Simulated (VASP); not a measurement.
# Vibrations of AlN at several levels of theory

How much do the zone-centre frequencies of AlN depend on the functional? The starting structure is a measured crystal structure from the Crystallography Open Database.

Program: VASP 6.6.1. Level of theory: Kohn-Sham DFT with plane waves and PAW; LDA, PBEsol, PBE, PBEsol + D3(BJ), r2SCAN and r2SCAN + rVV10. Results are calculated unless marked as measured.

## (1) The starting structure

Symmetry: P6_3mc, No. 186, hexagonal system. The conventional cell has a = 3.111 Å, b = 3.111 Å, c = 4.978 Å, α = 90.00°, β = 90.00°, γ = 120.00°. Nearest to Al lie 4 N at 1.89 to 1.92 Å. N has 4 Al at 1.89 to 1.92 Å nearest. Farther neighbours and most contacts between anions are not listed.

As a file:

```cif
data_structure
_symmetry_space_group_name_H-M 'P 1'
_symmetry_Int_Tables_number 1
_cell_length_a 3.1110
_cell_length_b 3.1110
_cell_length_c 4.9780
_cell_angle_alpha 90.000
_cell_angle_beta 90.000
_cell_angle_gamma 120.000
_cell_volume 41.72
loop_
_atom_site_label
_atom_site_type_symbol
_atom_site_fract_x
_atom_site_fract_y
_atom_site_fract_z
_atom_site_occupancy
Al1 Al 0.66667 0.33333 0.50000 1
Al2 Al 0.33333 0.66667 0.00000 1
N3 N 0.66667 0.33333 0.88500 1
N4 N 0.33333 0.66667 0.38500 1
```

## (2) Modes with LDA

LDA, the lowest rung, knows the local density alone. The cell comes from a relaxation at this level, not shown (40.97 Å³).

Input file INCAR:

```
SYSTEM = AlN
PREC = Accurate
ENCUT = 520
EDIFF = 1E-08
NELM = 100
ISMEAR = 0
SIGMA = 0.03
LREAL = .FALSE.
ALGO = Normal
GGA = CA
NBANDS = 14
LORBIT = 11
LWAVE = .FALSE.
LCHARG = .FALSE.
KPAR = 8
IBRION = 8
LEPSILON = .TRUE.
LPEAD = .TRUE.
ISIF = 2
```

Input file POSCAR:

```
AlN
1.0
    3.0917057947      0.0000000000      0.0000000000
   -1.5458528973      2.6774957593      0.0000000000
    0.0000000000      0.0000000000      4.9487592084
Al N
2 2
Direct
    0.6666666667      0.3333333333      0.5015356645
    0.3333333333      0.6666666667      0.0015356645
    0.6666666667      0.3333333333      0.8834643355
    0.3333333333      0.6666666667      0.3834643355
```

Input file KPOINTS:

```
Automatic mesh
0
Gamma
12 12 6
0 0 0
```

PAW data sets: Al and N (LDA family, release 64).

Command:

```console
$ mpirun -np 8 vasp_std
```

The program printed:

```text
[banner, memory and clock lines left out]
running    8 mpi-ranks, on    1 nodes
 distrk:  each k-point on    1 cores,    8 groups
 distr:  one band on    1 cores,    1 groups

 POSCAR found type information on POSCAR AlN
 POSCAR found :  2 types and       4 ions
|                                                                             |
|           W    W    AA    RRRRR   N    N  II  N    N   GGGG   !!!           |
|           W    W   A  A   R    R  NN   N  II  NN   N  G    G  !!!           |
|           W    W  A    A  R    R  N N  N  II  N N  N  G       !!!           |
|           W WW W  AAAAAA  RRRRR   N  N N  II  N  N N  G  GGG   !            |
|           WW  WW  A    A  R   R   N   NN  II  N   NN  G    G                |
|           W    W  A    A  R    R  N    N  II  N    N   GGGG   !!!           |
|                                                                             |
|     For optimal performance we recommend to set                             |
|       NCORE = 2 up to number-of-cores-per-socket                            |
|     NCORE specifies how many cores store one orbital (NPAR=cpu/NCORE).      |
|     This setting can greatly improve the performance of VASP for DFT.       |
|     The default, NCORE=1 might be grossly inefficient on modern             |
|     multi-core architectures or massively parallel machines. Do your        |
|     Unfortunately you need to use the default for GW and RPA                |
|     calculations (for HF NCORE is supported but not extensively tested      |
|     yet).                                                                   |
|                                                                             |

 LDA part: xc-table for (Slater(with rela. corr.)+CA(PZ))
 , standard interpolation
 POSCAR, INCAR and KPOINTS ok, starting setup
 FFT: planning ... GRIDC
 FFT: planning ... GRID_SOFT
 FFT: planning ... GRID
 WAVECAR not read
 entering main loop
       N       E                     dE             d eps       ncg     rms          rms(c)
DAV:   1     0.423655772925E+02    0.42366E+02   -0.74581E+03  2128   0.102E+03
DAV:   2    -0.342798520092E+02   -0.76645E+02   -0.69681E+02  2912   0.194E+02
DAV:   3    -0.379517307943E+02   -0.36719E+01   -0.36571E+01  2872   0.444E+01
DAV:   4    -0.379737982674E+02   -0.22067E-01   -0.22065E-01  2392   0.412E+00
DAV:   5    -0.379740208153E+02   -0.22255E-03   -0.22254E-03  2788   0.410E-01    0.124E+01
DAV:   6    -0.329435384985E+02    0.50305E+01   -0.14193E+01  2494   0.275E+01    0.444E+00
DAV:   7    -0.329012777431E+02    0.42261E-01   -0.72856E-01  2548   0.540E+00    0.282E+00
DAV:   8    -0.328463638905E+02    0.54914E-01   -0.87212E-02  2482   0.263E+00    0.400E-01
DAV:   9    -0.328412548497E+02    0.51090E-02   -0.12652E-02  2788   0.796E-01    0.218E-01
DAV:  10    -0.328414336991E+02   -0.17885E-03   -0.87027E-04  2404   0.203E-01    0.113E-01
DAV:  11    -0.328413778288E+02    0.55870E-04   -0.11272E-04  2770   0.855E-02    0.211E-02
DAV:  12    -0.328413773411E+02    0.48773E-06   -0.23143E-06  2602   0.116E-02    0.534E-03
DAV:  13    -0.328413771702E+02    0.17092E-06   -0.10292E-06  2848   0.768E-03    0.951E-04
DAV:  14    -0.328413771892E+02   -0.19022E-07   -0.17810E-08  2308   0.108E-03    0.133E-03
DAV:  15    -0.328413771880E+02    0.12392E-08   -0.81104E-09  1790   0.709E-04
   1 F= -.32841377E+02 E0= -.32841377E+02  d E =-.459289E-11
 Linear response reoptimize wavefunctions to high precision
DAV:   1    -0.328413771875E+02    0.43178E-09   -0.70465E-10  1712   0.204E-04
DAV:   2    -0.328413771876E+02   -0.32514E-10   -0.67813E-11  1544   0.685E-05
 Linear response to external field (no local field effect), progress :
  Direction:   1
       N       E                     dE             d eps       ncg     rms          rms(c)
RMM:   1    -0.338086941767E+00   -0.33809E+00   -0.10918E+00  1810   0.291E+00
RMM:   2    -0.346750173670E+00   -0.86632E-02   -0.42896E-03  1823   0.370E-01
RMM:   3    -0.346820729588E+00   -0.70556E-04   -0.56943E-05  1824   0.383E-02
RMM:   4    -0.346821836161E+00   -0.11066E-05   -0.16326E-06  1824   0.530E-03
RMM:   5    -0.346821864155E+00   -0.27993E-07   -0.98513E-08  1694   0.821E-04
RMM:   6    -0.346821864167E+00   -0.12204E-10   -0.59842E-08   821   0.182E-04
 change of polarisation eV/A/(eV/A) component  1 :     0.694    -0.226    -0.068
 dielectric tensor                  component  1 :     4.064    -0.997    -0.301
 Linear response to external field (no local field effect), progress :
  Direction:   2
       N       E                     dE             d eps       ncg     rms          rms(c)
RMM:   1    -0.463533047298E+00   -0.46353E+00   -0.16332E+00  1810   0.314E+00
RMM:   2    -0.473115880834E+00   -0.95828E-02   -0.50270E-03  1824   0.382E-01
RMM:   3    -0.473193058273E+00   -0.77177E-04   -0.69220E-05  1824   0.406E-02
RMM:   4    -0.473194419524E+00   -0.13613E-05   -0.20980E-06  1823   0.560E-03
RMM:   5    -0.473194453885E+00   -0.34361E-07   -0.95734E-08  1643   0.890E-04
RMM:   6    -0.473194454465E+00   -0.58006E-09   -0.47625E-08   764   0.200E-04
 change of polarisation eV/A/(eV/A) component  2 :    -0.226     0.946    -0.046
 dielectric tensor                  component  2 :    -0.997     5.180    -0.203
 Linear response to external field (no local field effect), progress :
  Direction:   3
[...]
RMM:   1    -0.423737249425E+00   -0.42374E+00   -0.15397E+00  1804   0.296E+00
RMM:   2    -0.433117087094E+00   -0.93798E-02   -0.42148E-03  1819   0.348E-01    0.964E-01
RMM:   3    -0.421464892732E+00    0.11652E-01   -0.74222E-03  3000   0.533E-01    0.567E-01
RMM:   4    -0.435377452680E+00   -0.13913E-01   -0.11280E-02  4059   0.650E-01    0.704E-02
RMM:   5    -0.437125682546E+00   -0.17482E-02   -0.10969E-04  3273   0.764E-02    0.217E-02
RMM:   6    -0.437574993609E+00   -0.44931E-03   -0.12955E-05  3661   0.235E-02    0.570E-03
RMM:   7    -0.437740764649E+00   -0.16577E-03   -0.72114E-07  3880   0.574E-03    0.105E-03
RMM:   8    -0.437733268238E+00    0.74964E-05   -0.65622E-08  3894   0.111E-03    0.202E-04
RMM:   9    -0.437732037927E+00    0.12303E-05   -0.54285E-08  3824   0.248E-04    0.208E-05
RMM:  10    -0.437731982426E+00    0.55501E-07    0.11930E-08  2342   0.836E-05    0.721E-06
 change of polarisation eV/A/(eV/A) component  3 :    -0.067    -0.046     0.820
 dielectric tensor                  component  3 :    -0.298    -0.202     4.622
 Linear response DOF=           4
 Linear response progress:
  Degree of freedom:   1/  4
       N       E                     dE             d eps       ncg     rms          rms(c)
RMM:   1    -0.652772245021E-02   -0.65277E-02    0.20095E-03 29025   0.773E-01
RMM:   2    -0.589016853809E-02    0.63755E-03   -0.35766E-04 20344   0.135E-01    0.916E-02
RMM:   3    -0.577350380990E-02    0.11666E-03   -0.10070E-04 21411   0.586E-02    0.492E-02
RMM:   4    -0.578423924753E-02   -0.10735E-04   -0.82769E-05 20906   0.548E-02    0.800E-03
RMM:   5    -0.577991163167E-02    0.43276E-05   -0.31321E-06 22188   0.852E-03    0.893E-04
RMM:   6    -0.577946563924E-02    0.44599E-06   -0.29528E-07 22494   0.896E-04    0.396E-04
RMM:   7    -0.577829619743E-02    0.11694E-05   -0.11850E-08 22883   0.490E-04    0.283E-05
RMM:   8    -0.577834728778E-02   -0.51090E-07   -0.12481E-07 23402   0.713E-05    0.164E-05
RMM:   9    -0.577832965275E-02    0.17635E-07   -0.64121E-08 23430   0.270E-05    0.152E-06
RMM:  10    -0.577832512683E-02    0.45259E-08   -0.28295E-08 21938   0.145E-05    0.653E-07
 first order change of Fermi-energy   0.23822E+00
 force on displaced ion       1 direction 1 : -16.418  -0.000   0.000
 Born effective charge ion    1 direction 1 :   2.510   0.000   0.000
 Linear response progress:
  Degree of freedom:   2/  4
       N       E                     dE             d eps       ncg     rms          rms(c)
RMM:   1    -0.183964536763E-01   -0.18396E-01    0.91548E-03  7850   0.128E+00
RMM:   2    -0.117009585047E-01    0.66955E-02   -0.13569E-03  4557   0.342E-01    0.119E-01
RMM:   3    -0.113478048867E-01    0.35315E-03   -0.38294E-04  4692   0.151E-01    0.520E-02
RMM:   4    -0.112803119442E-01    0.67493E-04   -0.69126E-05  4999   0.391E-02    0.277E-02
RMM:   5    -0.112490886749E-01    0.31223E-04   -0.58836E-05  5075   0.352E-02    0.580E-03
RMM:   6    -0.112410501935E-01    0.80385E-05    0.42542E-06  5089   0.909E-03    0.156E-03
RMM:   7    -0.112412782262E-01   -0.22803E-06    0.12093E-06  5128   0.210E-03    0.528E-04
RMM:   8    -0.112417012079E-01   -0.42298E-06    0.14880E-06  5179   0.926E-04    0.146E-04
RMM:   9    -0.112419653060E-01   -0.26410E-06   -0.32416E-07  5287   0.211E-04    0.206E-05
RMM:  10    -0.112420088265E-01   -0.43520E-07   -0.65050E-07  5339   0.453E-05    0.108E-05
RMM:  11    -0.112419589599E-01    0.49867E-07   -0.24633E-07  5323   0.297E-05    0.132E-06
RMM:  12    -0.112419605729E-01   -0.16131E-08   -0.36803E-08  4737   0.221E-05    0.761E-07
 first order change of Fermi-energy  -0.93170E+01
 force on displaced ion       1 direction 3 :   0.000  -0.000 -21.801
 Born effective charge ion    1 direction 3 :  -0.000  -0.000   2.672
 Linear response progress:
  Degree of freedom:   3/  4
       N       E                     dE             d eps       ncg     rms          rms(c)
RMM:   1    -0.233552872678E+00   -0.23355E+00    0.20238E-01 23906   0.321E+00
RMM:   2    -0.233329625194E+00    0.22325E-03   -0.35371E-03 19652   0.411E-01    0.185E-01
RMM:   3    -0.234069929165E+00   -0.74030E-03   -0.98213E-04 18614   0.200E-01    0.909E-02
RMM:   4    -0.235852797682E+00   -0.17829E-02   -0.96759E-04 19388   0.183E-01    0.210E-02
RMM:   5    -0.235805586817E+00    0.47211E-04   -0.26683E-05 22188   0.344E-02    0.243E-03
RMM:   6    -0.235845082766E+00   -0.39496E-04   -0.54423E-07 22640   0.437E-03    0.100E-03
RMM:   7    -0.235847346053E+00   -0.22633E-05   -0.49347E-08 23126   0.887E-04    0.835E-05
RMM:   8    -0.235846863909E+00    0.48214E-06    0.12449E-07 23567   0.147E-04    0.371E-05
RMM:   9    -0.235846861921E+00    0.19882E-08   -0.30987E-08 23577   0.853E-05    0.285E-06
 first order change of Fermi-energy  -0.29841E+00
 force on displaced ion       3 direction 1 : -16.487   0.001  -0.000
 Born effective charge ion    3 direction 1 :  -2.510  -0.000   0.000
 Linear response progress:
  Degree of freedom:   4/  4
       N       E                     dE             d eps       ncg     rms          rms(c)
RMM:   1    -0.250401139565E+00   -0.25040E+00    0.21423E-01  5481   0.322E+00
RMM:   2    -0.248994802892E+00    0.14063E-02   -0.30164E-03  4505   0.408E-01    0.189E-01
RMM:   3    -0.249133067852E+00   -0.13826E-03   -0.21066E-03  4500   0.244E-01    0.857E-02
RMM:   4    -0.250353861717E+00   -0.12208E-02   -0.97804E-04  4779   0.156E-01    0.226E-02
RMM:   5    -0.250510103208E+00   -0.15624E-03   -0.19986E-05  4929   0.290E-02    0.662E-03
RMM:   6    -0.250584640951E+00   -0.74538E-04    0.77946E-07  5158   0.620E-03    0.220E-03
RMM:   7    -0.250579479029E+00    0.51619E-05    0.88924E-08  5132   0.221E-03    0.417E-04
RMM:   8    -0.250579468588E+00    0.10441E-07    0.16594E-07  5257   0.320E-04    0.220E-04
RMM:   9    -0.250579690442E+00   -0.22185E-06    0.23616E-07  5325   0.180E-04    0.170E-05
RMM:  10    -0.250579695203E+00   -0.47610E-08    0.17600E-07  5318   0.999E-05    0.101E-05
RMM:  11    -0.250579725896E+00   -0.30693E-07    0.31041E-07  5367   0.878E-05    0.165E-06
RMM:  12    -0.250579717056E+00    0.88404E-08    0.27276E-07  4661   0.822E-05    0.817E-07
RMM:  13    -0.250579716768E+00    0.28804E-09    0.26141E-07  3893   0.810E-05    0.950E-08
 first order change of Fermi-energy   0.93227E+01
 force on displaced ion       3 direction 3 :  -0.000  -0.000 -20.396
 Born effective charge ion    3 direction 3 :   0.000  -0.000  -2.672
 Born effective charges drift removed
 Linear response finished
```

Elapsed: 5.1 min, on 8 MPI ranks of AMD EPYC 7R43, shared host; peak memory 5.4 GiB; 39 min of CPU time.

The logs omit lines about the potential files and the build; timing stands in the text.

[end of part 1 of 4]

[Lines on the potential files, build, host, timing and source positions are cut from VASP's logs without a mark.]

[Logs are printed without paths, hosts, clocks, repeated set-up lines and the standing remarks that a program may print on its own settings, such as how far it seeks lower states.]

[Hosts, paths, dates, database ids (printed as entryN), source tags and the programs' standing remarks are cut or masked in the printed files.]
